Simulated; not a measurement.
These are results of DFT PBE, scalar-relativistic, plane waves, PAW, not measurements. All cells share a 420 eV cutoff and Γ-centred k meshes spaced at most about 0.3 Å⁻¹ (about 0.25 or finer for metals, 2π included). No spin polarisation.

All energies are static (0 K, no zero-point motion).

Compare these two cells of Sn₄P, each relaxed at this level.

A.

```
Sn P
1.0
     4.20307    0.00000    0.00000
    -2.10154    3.63997    0.00000
     0.00000    0.00000   18.27513
Sn P
8 2
Cartesian
  0.0000 2.4266 2.3309
  2.1015 1.2133 15.9442
  0.0000 2.4266 13.8015
  0.0000 0.0000 11.9948
  0.0000 2.4266 8.1235
  2.1015 1.2133 10.1517
  2.1015 1.2133 4.4736
  0.0000 0.0000 6.2803
  0.0000 0.0000 1.0904
  0.0000 0.0000 17.1847
```

B.

```
Sn P
1.0
    -2.78639    2.78639    4.32504
     2.78639   -2.78639    4.32504
     2.78639    2.78639   -4.32504
Sn P
4 1
Cartesian
  0.0000 2.7864 0.0000
  2.7864 0.0000 0.0000
  0.0000 0.0000 2.6823
  0.0000 0.0000 5.9678
  0.0000 0.0000 0.0000
```

Task: Which would you expect to be lower, and how large is the difference?

Result: A is lower, by 67 meV/atom. A has space group P-3m1 (No. 164), 28.0 Å³/atom and no gap on its mesh; B has space group I4/mmm (No. 139), 26.9 Å³/atom and no gap. Counting Sn atoms around P (those within 1.25 times the shortest such distance or 1.15 times the sum of covalent radii, 1.27 where that leaves under three), A has P 3 and B has P 6. A holds P–P pairs (shortest 2.18 Å); in B the shortest P–P distance is 5.57 Å. The lower one is the more open, so pressure narrows the difference. Even the lower one lies +0.06 eV/atom against the reference forms of the elements (uncorrected), so neither is stable at this level. Both come from invented guesses. The lowest form computed isn't among them: it has space group P-3m1 (No. 164), 27.0 Å³/atom and lies 12 meV/atom below the best shown.

Cells relaxed within their symmetry can be saddle points. Some types were kept out of the candidates beforehand, so the set may lack a known form.
